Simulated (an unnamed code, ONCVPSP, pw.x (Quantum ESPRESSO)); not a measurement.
**Mo: does the ONCV potential hold in the solid?**

ONCVPSP 4.0.1.1 (patched build) input, shortened (lines: element, Z, core and valence counts, functional; n l f; lmax; l rc ep ncon nbas qcut; lloc lpopt rc5 dvloc0; l nproj debl; icmod fcfact rcfact), PBE, scalar-relativistic:

```
  Mo 42.00    8    2        4      upf
    1    0    2.00
    2    0    2.00
    2    1    6.00
    3    0    2.00
    3    1    6.00
    3    2   10.00
    4    0    2.00
    4    1    6.00
    4    2    5.00
    5    0    1.00
    2
    0    2.60    0.00    4    8    2.40
    1    2.80    0.28    4    7    3.00
    2    1.70    0.00    5    9    6.00
    4    5    1.55    6.00
    0    2    1.60
    1    2    3.20
    2    2    2.40
    0    0.00    0.00
```

In the p channel the program set the typed energies aside and used 0.050, 3.250 Ha.

Crystal test: fcc Mo in pw.x 7.5, no spin, 14³ k-points, Fermi–Dirac smearing 0.01 Ry, cutoffs 140/560 Ry. The reference is all-electron LAPW (unnamed code) with the same functional, mesh and smearing; V0 and B0 come from Birch–Murnaghan fits to the pressures at five volumes. Errors are pseudo minus all-electron; Δ is the rms difference of the E(V) curves that follow from these fits, minima aligned, over ±6 % about the mean V0. Mesh and smearing are coarse, so the numbers serve the comparison and aren't converged zero-temperature values; the lattice is a test structure that the element need not adopt.

| V (Å³/atom) | P all-electron (GPa) | P pseudo (GPa) |
| --- | --- | --- |
| 15.226 | 13.93 | 9.80 |
| 15.626 | 6.76 | 3.33 |
| 16.027 | 0.44 | -2.40 |
| 16.428 | -5.13 | -7.46 |
| 16.828 | -10.04 | -11.94 |

All-electron: a0 = 4.005 Å (V0 = 16.06 Å³/atom), B0 = 235.3 GPa.

Pseudopotential: mean pressure error (GPa): -2.92; a0 (Å): 3.988; a0 error (%): -0.42; B0 error (%): -4.6; Δ (meV/atom): 10.5. The largest radius (2.80 bohr) exceeds half the bond length (2.67 bohr), so the spheres overlap, which is one possible source of error among others.

Q: At the middle volume, how do free energy and pressure move when the wave cutoff is lowered (ecutrho kept at four times it)?

A:

| cutoff (Ry) | shift of F (meV/atom) | shift of P (GPa) |
| --- | --- | --- |
| 63 | +19.1 | -0.49 |
| 84 | +11.4 | +0.03 |
| 112 | +2.2 | -0.17 |

The run at the middle volume (104 k-points, 8 iterations) took about 1.8 min on one core of a shared host (Neoverse-N1, 64 threads, 124 GiB, load 58).
